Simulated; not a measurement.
An input and the part of its output that reports the observables at the nuclei.

The cell is an entry of the Crystallography Open Database (COD), relaxed with PBE at fixed cell and then changed (z stretched by 2 %, ions relaxed).

```yaml
crystal:
  lattice:
    - [-3.37, 3.37, 3.4374]
    - [3.37, -3.37, 3.4374]
    - [3.37, 3.37, -3.4374]
  atoms:
    - { symbol: Zr, position: [0.25, 0.625, 0.375] }
    - { symbol: Zr, position: [0.375, 0.25, 0.625] }
    - { symbol: Zr, position: [0.75, 0.875, 0.125] }
    - { symbol: Zr, position: [0.125, 0.75, 0.875] }
    - { symbol: Zr, position: [0.625, 0.375, 0.25] }
    - { symbol: Zr, position: [0.875, 0.125, 0.75] }
    - { symbol: "N", position: [0.1374207936, 0.1374207936, 0.1374207936] }
    - { symbol: "N", position: [0.8625792064, 0.5, 0.0] }
    - { symbol: "N", position: [0.5, 0.0, 0.3625792064] }
    - { symbol: "N", position: [0.0, 0.8625792064, 0.5] }
    - { symbol: "N", position: [0.3625792064, 0.5, 0.0] }
    - { symbol: "N", position: [0.6374207936, 0.6374207936, 0.6374207936] }
    - { symbol: "N", position: [0.0, 0.3625792064, 0.5] }
    - { symbol: "N", position: [0.5, 0.0, 0.8625792064] }
kpoints:
  mp_grid: { grid: [6, 6, 6] }
scf:
  occupations: { method: fermi_dirac, width: 0.02 }
hamiltonian:
  xc: pbe
  pseudopotentials: { kind: paw }
output:
  forces: true
  stress: true
  populations: true
  efg:
    quadrupole_moments_barn: { Zr: -0.176, "N": 0.02044 }
    contact_densities: true
relax:
  f_tol: 0.02
  max_steps: 60
```

```sh
dft run input.yaml --threads 4 --pin off --max-ram 8192MiB --backend cpu --events-out ev --progress --plain --runs-dir out
```

The run relaxes the ions first, and the block belongs to the relaxed positions.

Of the output, the block on the nuclei alone is shown; the set-up, the SCF iterations, energies, forces and stress are cut. One atom of each set with nearly equal values is shown.

```
--- PAW observables at the nuclei: V_zz in 10²¹ V/m², potentials from the cell's mean, atoms counted from 1 ---
  atom   1  Zr V_zz =   +10.158852   η = 0.3071   by run symmetry: allowed   C_q = -43.2326 MHz
            electrostatic potential = -5930.209214 V   contact ρ = 490521.892587 e/Å³
  atom   5  Zr V_zz =   +12.999750   η = 0.0000   by run symmetry: allowed   C_q = -55.3225 MHz
            electrostatic potential = -5930.232696 V   contact ρ = 490522.090818 e/Å³
  atom   7  N  V_zz =    +0.778411   η = 0.3272   by run symmetry: allowed   C_q = +0.3847 MHz
            electrostatic potential = -523.879464 V   contact ρ = 1415.469881 e/Å³
```

The relaxation (5 steps) took 36 s of wall time (2.2 min of CPU time) and 0.83 GiB at its peak, on 4 threads of Intel Xeon Platinum 8259CL CPU @ 2.50GHz (Skylake/Cascade Lake) (x86_64; 16 cores open to the job, memory cap 8.0 GiB, no GPU), a shared host with a load of 0.6 a core.

Without spin–orbit coupling (the program notes it for Zr) the gradients can shift by some per cent, and by up to a factor of two, as the program warns. With a gap of 0.6 eV on this mesh, small gradients can still move by 0.1 × 10²¹ V/m² or more as the k-mesh gets denser.
